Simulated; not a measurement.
The elements of this relaxed trial crystal are hidden behind letters.

```
lattice vectors (Å)
   6.0525    0.0000    0.0000
   0.0000    4.9408    0.0000
   0.0000    0.0000    4.7898
fractional positions
X 0.5000 0.9429 0.8022
X 0.0000 0.0571 0.3022
Z 0.5000 0.3537 0.2355
Z 0.0000 0.6463 0.7355
Q 0.7904 0.8271 0.5969
Q 0.7096 0.1729 0.0969
Q 0.2904 0.1729 0.0969
Q 0.2096 0.8271 0.5969
Q 0.0000 0.3493 0.5977
Q 0.5000 0.6507 0.0977
Q 0.0000 0.7034 0.0665
Q 0.5000 0.2966 0.5665
```

These are results of DFT PBE, scalar-relativistic, plane waves, PAW, not measurements. Plane waves to 420 eV, a 4×6×6 mesh through Γ for the 12-atom cell and 0.02 eV Gaussian smearing; no spin polarisation.

| Item | Value |
| --- | --- |
| Space group | Pmn2_1 (No. 31) |
| Conventional cell | a = 6.052 Å, b = 4.941 Å, c = 4.790 Å |
| Volume per atom | 11.94 Å³ |
| Density | 6.27 g/cm³ |
| Formation energy | −3.000 eV/atom |
| Gap on the 4×6×6 mesh of the 12-atom cell | 4.59 eV |

Energies are uncorrected and count from the elements' standard states at the same level.

Task: X is a d-block element of period 6, Z is a p-block element of period 3 and Q is a p-block element of period 2. Which elements are they?

Result: X = Hf, Z = Si, Q = O, so the formula is HfSiO4. Density times volume gives a mean mass of 6.27 × 11.94/1.6605 = 45.1 u per atom, and this set has 45.1 u. Around Hf lie 6 O at 2.02–2.21 Å and 1 Si at 2.90 Å; around Si lie 4 O at 1.61–1.69 Å and 1 Hf at 2.90 Å; around O on a site of symmetry 1 lie 1 Si at 1.69 Å and 2 Hf at 2.09–2.21 Å; 2 more sites not described. Other sets within the hints have nearly the same mass, so mass alone doesn't settle it; this one was computed.

Spin–orbit coupling, which can matter for Hf, is left out. Kohn–Sham gaps at this level usually fall short of measured ones. Symmetry constrained the relaxation, so the result can be a saddle point. Another cell of the same search, in I4_1/amd, lies 138 meV/atom lower, so this cell isn't the stable form at this level.

Cost: 3 of the runs behind this (PBE cell relaxation; inputs of 12 atoms) took 38 s to 3.5 min of wall time each, on one thread of Intel Xeon Platinum 8488C (Sapphire Rapids). Launch command: `dft run input.yaml --threads 1 --pin off --max-ram 2560MiB --backend cpu --events-out ev --progress --plain --runs-dir out`. The hosts were shared, so the times are rough. The program was a development build.
